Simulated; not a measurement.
Method: DFT PBE, scalar-relativistic, plane waves, PAW. Settings: cutoff 420 eV, Γ-centred meshes spaced at most about 0.3 Å⁻¹ (2π included), Gaussian smearing. No spin polarisation.

These are static total energies at zero pressure.

Two relaxed structures of Al2BP3:

1.

```
Al B P
1.0
    -1.81153    1.81153    8.05548
     1.81153   -1.81153    8.05548
     1.81153    1.81153   -8.05548
Al B P
2 1 3
Direct
  0.65925 0.65925 0.00000
  0.34075 0.34075 0.00000
  0.00000 0.00000 0.00000
  0.56680 0.06680 0.50000
  0.25000 0.75000 0.50000
  0.93320 0.43320 0.50000
```

2.

```
Al B P
1.0
     3.65248    0.00000    0.00000
    -1.82624    3.16314    0.00000
     0.00000    0.00000   18.49506
Al B P
4 2 6
Direct
  0.33333 0.66667 0.99518
  0.33333 0.66667 0.67327
  0.66667 0.33333 0.17327
  0.66667 0.33333 0.49518
  0.33333 0.66667 0.33657
  0.66667 0.33333 0.83657
  0.33333 0.66667 0.12285
  0.33333 0.66667 0.44435
  0.33333 0.66667 0.80278
  0.66667 0.33333 0.30278
  0.66667 0.33333 0.62285
  0.66667 0.33333 0.94435
```

Question: Which would you expect to be lower, and how large is the difference?

Answer: Cell 1 is lower, by 38 meV/atom. Cell 1 has Al and B ordered on zinc blende sites, space group I-4m2 (No. 119), 17.6 Å³/atom and a gap of 0.90 eV on its mesh; cell 2 has Al and B ordered on wurtzite sites, space group P6_3mc (No. 186), 17.8 Å³/atom and a gap of 0.92 eV. Counting P atoms around Al and B (those within 1.25 times the shortest such distance or 1.15 times the sum of covalent radii; a plus sign parts nearer from farther groups), cell 1 has Al 4, B 4 and cell 2 has Al 4, B 1+3. Both come from invented guesses.

Kohn–Sham gaps at this level usually fall short of measured ones. Cells relaxed within their symmetry can be saddle points.
